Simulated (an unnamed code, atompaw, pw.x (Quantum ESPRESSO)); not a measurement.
**Equation-of-state test of one PAW (atompaw) potential (hydrogen)**

* Element: H (Z = 1)
* Generator: atompaw 4.2.0.5
* Type: PAW
* Functional: PBEsol
* Relativity: scalar-relativistic
* Frozen core: none
* Valence charge: 1
* Reference configuration: 1s1
* Partial waves: 1s (bound): rc 1.15 bohr; 1s channel at 3.5 Ry: rc 1.30 bohr; 2p channel at 0.15 Ry: rc 1.30 bohr; 2p channel at 1.8 Ry: rc 1.30 bohr
* Local potential: bessel scheme, radius 0.90 bohr
* Core correction: none
* Augmentation charge: gaussian compensation charge, radius 1.30 bohr; PAW radius 1.30 bohr; waves and projectors: modrrkj vanderbiltortho

Atomic tests: cutoffs needed: 15 Ry and 21 Ry (the cutoffs (Ry, on a coarse ladder) from which the occupation-weighted sum of valence levels, in a spherical-Bessel basis at the reference potential, stays within 10 and 1 mRy of its value at 400 Ry); ghost test: no extra level below or beside the all-electron valence levels (s, p, d, f tested) (spherical-Bessel basis up to 400 Ry, 20 bohr box); lowest eigenvalue of the overlap operator: 0.07 (p channel).

Crystal test: fcc H in pw.x 7.5, no spin, 18³ k-points, Fermi–Dirac smearing 0.01 Ry, cutoffs 40/400 Ry. The reference is all-electron LAPW (unnamed code) with the same functional, mesh and smearing; V0 and B0 come from Birch–Murnaghan fits to the pressures at five volumes. Errors are pseudo minus all-electron; Δ is the rms difference of the E(V) curves that follow from these fits, minima aligned, over ±6 % about the mean V0. Mesh and smearing are coarse, so the numbers serve the comparison and aren't converged zero-temperature values; the lattice is a test structure that the element need not adopt.

All-electron: a0 = 2.267 Å (V0 = 2.91 Å³/atom), B0 = 114.1 GPa.

Question: How far does the potential miss the all-electron equation of state?

Answer: mean pressure error (GPa): +2.72; a0 (Å): 2.286; a0 error (%): +0.82; B0 error (%): -6.2; Δ (meV/atom): 1.7. This is a poor potential for the solid.

```csv
V (Å³/atom),P all-electron (GPa),P pseudo (GPa)
2.771,6.23,9.03
2.844,2.90,5.65
2.917,-0.10,2.62
2.990,-2.80,-0.12
3.063,-5.23,-2.59
```

Question: At the middle volume, how do free energy and pressure move when the wave cutoff is lowered (ecutrho held at 400 Ry)?

Answer:

```json
{"cutoff (Ry)": "18", "shift of F (meV/atom)": "+111.0", "shift of P (GPa)": "-12.25"}
{"cutoff (Ry)": "24", "shift of F (meV/atom)": "+30.2", "shift of P (GPa)": "-4.17"}
{"cutoff (Ry)": "32", "shift of F (meV/atom)": "+3.3", "shift of P (GPa)": "-0.38"}
```

The run at the middle volume (195 k-points, 6 iterations) took about 2.9 s on one core of a shared host (Intel(R) Xeon(R) Platinum 8259CL CPU @ 2.50GHz, 96 threads, 755 GiB, load 34).
